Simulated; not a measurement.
Is this SnF4 structure a true minimum?

It was reached by relaxing an invented guess, and it needn't be the stable form of this composition.

These are results of DFT PBE, scalar-relativistic, plane waves, PAW, not measurements. Settings: cutoff 420 eV, Γ-centred mesh 8×8×8 on the computed 5-atom cell, Gaussian smearing of 0.02 eV; no spin polarisation.

The cell below (5 atoms, space group I4/mmm (No. 139)) is relaxed within its symmetry.

```
CELL_PARAMETERS angstrom
-2.08035 2.08035 4.38078
2.08035 -2.08035 4.38078
2.08035 2.08035 -4.38078
ATOMIC_POSITIONS crystal
Sn 0.00000 0.00000 0.00000
F 0.21672 0.21672 0.00000
F 0.78328 0.78328 0.00000
F 0.50000 0.00000 0.50000
F 0.00000 0.50000 0.50000
```

For the test a repeat of it with 10 atoms (edges 4.16, 5.28, 7.90 Å) was strained at random (σ = 1.5 % a component), the atoms were moved at random (σ = 0.10 Å), and all was relaxed again on a coarse 4×4×4 mesh (in the run’s order of axes) with 0.10 eV smearing, with no symmetry imposed.

No dispersion correction is applied, so the spacing and binding between layers, chains or molecules are poorly described.

Q: Does it come back?

A: It returns, within 1 meV/atom of the unmoved cell on that mesh and with the same symmetry when read at 0.1 Å (P-1 at 0.01 Å, so small strains and shifts remain). So it is stable against the distortions that fit this cell and that this random move excites. Modes that don't fit the cell aren't tested.

Wall-clock times, where recorded: PBE single point (10 atoms), 12 s; PBE cell relaxation (2 runs, 5 to 10 atoms), 98 s to 4.2 min each. They ran on one thread of Arm Neoverse V1. Launch command: `dft run input.yaml --threads 1 --pin off --max-ram 2560MiB --backend cpu --events-out ev --progress --plain --runs-dir out`. Each time covers all that its run computed. The hosts were shared with other jobs. The program was a development build.
